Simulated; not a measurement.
**Ionic part of the dielectric constant of Au₂S, mode by mode**

The calculation used DFT PBE, scalar-relativistic, plane waves, PAW. Cutoff 420 eV, 6×6×6 k-points (Γ-centred), fixed occupations. No spin polarisation. Phonons by linear response, acoustic sum rule imposed.

Space group Pn-3m (No. 224), cubic, a = 5.328 Å. Around S lie 4 Au at 2.31 Å; Au is surrounded by 2 S at 2.31 Å and 12 Au at 3.77 Å.

It comes from a database structure that was distorted and then relaxed. Spin–orbit coupling is left out, which matters for heavy elements. Modes under 40 cm⁻¹ are poorly fixed.

The primitive cell has V = 151.25 Å³ and ε∞,xx = 7.118. Each polar mode adds Δε = (4.92064×10⁷/V)·S/ν² along x, with S its oscillator strength in e²/amu, ν in cm⁻¹ and V in Å³.

Question: From these modes, find each Δε and ε0,xx.
| ν (cm⁻¹) | S_xx (e²/amu) |
| --- | --- |
| 92.27 | 0.00481 |
| 381.92 | 0.00096 |

Answer:
```tsv
ν (cm⁻¹)	Δε
92.27	0.18
381.92	0.00
```

The sum is 0.18, so ε0,xx = 7.30; the run's tensor has 7.30.

Question: Where do the longitudinal modes lie for a wave vector along x?

Answer: At 93.45, 381.98 cm⁻¹. The Lyddane–Sachs–Teller product Π(ν_LO/ν_TO)² = 1.03 agrees with ε0/ε∞ = 1.03.

The PBE phonon run behind this took 4.9 min on one thread of Intel Xeon at 2.7 GHz, with a peak memory of 2 GiB. The command was `dft run input.yaml --threads 1 --pin off --max-ram 2560MiB --backend cpu --events-out ev --progress --plain --runs-dir out`. The host was shared, and the program was a development build.
